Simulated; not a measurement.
## Energy ranking of Y3LuO2 structures

Method: DFT PBE, scalar-relativistic, plane waves, PAW. Settings: cutoff 420 eV, Γ-centred meshes spaced at most about 0.3 Å⁻¹, and about 0.25 Å⁻¹ or finer for metals (2π included), Gaussian smearing. No spin polarisation.

Energies over the elements count from the elements' standard structures at the same level (O₂ as a molecule), with no fitted energy shifts.

These are static total energies at zero pressure. The comparison covers the computed candidates alone.

Invented guesses were relaxed alike, and ends that match in structure were merged. ΔE counts from the first row. Coordination counts O atoms around Lu and Y (those within 1.25 times the shortest such distance or 1.15 times the sum of covalent radii, 1.27 where that leaves under three; a plus sign parts nearer from farther groups; the shortest distance is added where it exceeds 1.18 times the sum of covalent radii; a slash parts the counts of unlike sites). The ends were matched against large subsets of the Crystallography Open Database and the Materials Project, so a missing match doesn't prove that a structure is unreported.

```csv
#,reached from,type and space group,atoms,Å³/atom,coordination,ΔE (meV/atom),gap on mesh (eV),in databases
1,random cell,R-3m (No. 166),6,23.4,"Y 2, Lu 2",0,0.00,no match
2,Zr2P3S type (P4mm),P4mm (No. 99),6,22.3,"Y 1/4, Lu 1",17,0.00,no match
3,random cell,P6/mmm (No. 191),6,32.1,"Y 4 from 3.3 Å, Lu 2",2033,0.00,no match
4,random cell,P6/mmm (No. 191),6,37.0,"Y 4+4 from 4.0 Å, Lu 2",2065,0.00,no match
5,Eu2Ge3Au type (P-6m2),P-6m2 (No. 187),6,21.3,"Y 6 from 3.2 Å/6 from 3.3 Å, Lu 6 from 3.3 Å",2533,0.00,no match
```

The lowest: Space group R-3m (No. 166), trigonal, a = 7.348 Å, c = 8.988 Å. Around Y lie 2 O at 2.26 Å, 4 Lu at 3.67 Å and 8 Y at 3.67 Å; Lu is surrounded by 2 O at 2.20 Å and 12 Y at 3.67 Å; around O lie 1 Lu at 2.20 Å and 3 Y at 2.26 Å. Its energy over the elements is −1.86 eV/atom. A negative formation energy is needed for stability but isn't enough: competing phases decide. An observed structure of this formula, if there is one, may be missing.

```cif
data_structure
_symmetry_space_group_name_H-M 'R-3m:H'
_symmetry_Int_Tables_number 166
_cell_length_a 7.3483
_cell_length_b 7.3483
_cell_length_c 8.9882
_cell_angle_alpha 90.000
_cell_angle_beta 90.000
_cell_angle_gamma 120.000
_cell_volume 420.32
loop_
_atom_site_label
_atom_site_type_symbol
_atom_site_symmetry_multiplicity
_atom_site_Wyckoff_symbol
_atom_site_fract_x
_atom_site_fract_y
_atom_site_fract_z
_atom_site_occupancy
Y1 Y 9 e 0.16667 0.33333 0.33333 1
Lu1 Lu 3 a 0.00000 0.00000 0.00000 1
O1 O 6 c 0.00000 0.00000 0.75493 1
```

The second: Space group P4mm (No. 99), tetragonal, a = 4.554 Å, c = 6.438 Å. Y on a site of symmetry 2mm has 4 O at 2.35 Å, 4 Y at 3.22 Å, 2 Lu at 3.55 Å and 2 Y at 3.60 Å; Y on a site of symmetry 4mm is surrounded by 1 O at 2.20 Å, 4 Lu at 3.35 Å and 4 Y at 3.60 Å; Lu has 1 O at 2.16 Å and 8 Y at 3.35–3.55 Å; around O on its first site lie 1 Lu at 2.16 Å and 4 Y at 2.35 Å; 1 more site not described. Counting O atoms around Lu and Y, the first has Y 2, Lu 2 and the second has Y 1/4, Lu 1. Shaken at random and relaxed again, row 1 came back. Cells without such a test can be saddle points. Some types were kept out of the candidates beforehand, so the set may lack a known form.
